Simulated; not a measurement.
Method: DFT PBE, scalar-relativistic, plane waves, PAW. Settings: cutoff 420 eV, Γ-centred meshes spaced at most about 0.3 Å⁻¹, and about 0.25 Å⁻¹ or finer for metals (2π included), Gaussian smearing. No spin polarisation.

Each guess is relaxed in cell and atoms at zero pressure, on a coarse mesh first where it starts far from rest and then on a converged one. The steps can't lower the symmetry of the start, but it can rise. Energies are static (0 K, no zero-point motion).

Two unrelaxed guesses for SbBr:

A.

```xyz
2
Lattice="4.2759 0.0000 0.0000 0.0000 4.2759 0.0000 0.0000 0.0000 4.2759" Properties=species:S:1:pos:R:3 pbc="T T T"
Sb    2.1380    2.1380    2.1380
Br    0.0000    0.0000    0.0000
```

B.

```xyz
4
Lattice="4.0105 0.0000 0.0000 -2.0052 3.4732 0.0000 0.0000 0.0000 7.4857" Properties=species:S:1:pos:R:3 pbc="T T T"
Sb    0.0000    2.3155    1.8714
Sb    2.0053    1.1577    5.6143
Br    0.0000    0.0000    0.0000
Br    0.0000    0.0000    3.7428
```

Problem. Do they relax into the same structure? If not, which is lower?

Solution. No. B ends lower, by 235 meV/atom. A: Pm-3m at 39.1 Å³/atom → Pm-3m (caesium chloride type) at 27.0 Å³/atom; B: P6_3/mmc at 26.1 Å³/atom → P6_3/mmc at 26.9 Å³/atom. Counting Br atoms around Sb (those within 1.25 times the shortest such distance or 1.15 times the sum of covalent radii, 1.27 where that leaves under three; the shortest distance is added where it exceeds 1.18 times the sum of covalent radii), the end of A has Sb 8 from 3.3 Å and the end of B has Sb 6 from 3.2 Å. End of A. Conventional cell: a = 3.781 Å. Sb has 8 Br at 3.27 Å and 6 Sb at 3.78 Å; around Br lie 8 Sb at 3.27 Å and 6 Br at 3.78 Å. End of B. Conventional cell: a = 3.525 Å, c = 9.982 Å. Sb has 6 Br at 3.22 Å and 6 Sb at 3.53 Å; around Br lie 6 Sb at 3.22 Å and 6 Br at 3.53 Å.

Ends held by symmetry can be saddle points. Neither end is the lowest form computed: that has space group P6/mmm (No. 191) and lies 162 meV/atom below the better end. Even the lowest of the cells shown lies +0.06 eV/atom against the elements. Spin–orbit coupling, which can matter for Sb, is left out. Some structure types and database cells were kept out of the candidates from the start, so a known form may be missing.
